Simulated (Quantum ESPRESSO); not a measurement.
The system is Ta3H.

```xyz
4
Lattice="-2.5740 2.5740 2.5740 2.5740 -2.5740 2.5740 2.5740 2.5740 -2.5740" Properties=species:S:1:pos:R:3 pbc="T T T"
Ta    0.0000    0.0000    2.5740
Ta    0.0000    2.5740    0.0000
Ta    2.5740    0.0000    0.0000
H     0.0000    0.0000    0.0000
```

The cell was built by a generator and needn't be a form met in nature.

Base run:

* Program: Quantum ESPRESSO 7.5
* Functional: PBEsol
* Potentials or basis: SSSP 1.3 efficiency PBE
* Cutoff: 816 eV
* Density cutoff: 6531 eV
* k mesh: 7 × 7 × 7
* Occupations: fermi-dirac, width 0.05 eV
* Spin: no spin polarisation
* Hubbard terms: Ta d U = 1 eV

Its results: band gap on the k mesh none (metal or under the smearing width); pressure -3.5 GPa.

Question: The run is repeated on the same cell with these changes: hubbard terms from Ta d U = 1 eV to Ta d U = 6 eV. What comes out?

Answer: Band gap on the k mesh none (metal or under the smearing width); pressure 5.4 GPa.

Caveats: the potentials were made for another functional, which shifts forces and pressure; U without spin polarisation on a metal has little footing; the U is typed as a test and isn't derived for this compound.

Of two timed runs behind this (PBEsol+U single point; inputs of 4 atoms), the shorter needed 69 s of wall time and the longer 72 s, on one thread of Intel Xeon 6975P-C (Granite Rapids). The hosts were shared, so the times are rough.
